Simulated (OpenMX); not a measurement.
CuO:

```
Cu O
1.0
     0.00000    2.32725    2.32725
     2.32725    0.00000    2.32725
     2.32725    2.32725    0.00000
Cu O
1 1
Direct
  0.00000 0.00000 0.00000
  0.25000 0.25000 0.25000
```

Measurements of this composition are mostly on another form, of space group No. 15.

Base run:

| Property | Result |
| --- | --- |
| Program | OpenMX 3.8.5 |
| Functional | PBE |
| Potentials or basis | OpenMX 2013 PBE set, Cu6.0H-s3p2d2, O6.0-s2p2d1, grid cutoff 500 Ry |
| k mesh | 11 × 11 × 11 |
| Occupations | fermi-dirac, width 0.05 eV |
| Spin | no spin polarisation |

Its results: pressure -7.1 GPa.

**Question.** The run is repeated on the same cell with these changes: functional from PBE to LDA; potentials or basis from OpenMX 2013 PBE set, Cu6.0H-s3p2d2, O6.0-s2p2d1, grid cutoff 500 Ry to OpenMX 2013 LDA set, Cu6.0H-s3p2d2, O6.0-s2p2d1, grid cutoff 500 Ry. What comes out?

**Answer.** Pressure -18.8 GPa.

Caveats: the basis of atomic orbitals isn't converged, which shifts pressures, moduli and gaps; an odd number of electrons without spin polarisation forces a metal; a magnetic or distorted state may lie lower; the run has no spin polarisation; so large a pressure means that the cell lies far from this level's equilibrium, or that cutoff or potentials fall short (some runs).

Wall-clock times with 2 atoms in the input: LDA band structure, 99 s on one thread of AMD EPYC 7R43 (Zen 3); PBE single point, 2.2 min on one thread of Arm Neoverse N1. Launch command: `openmx CuO.dat -nt 1 > CuO.std`. The times give a sense of scale, and aren't a controlled comparison. The hosts were shared with other jobs, which can slow a run.
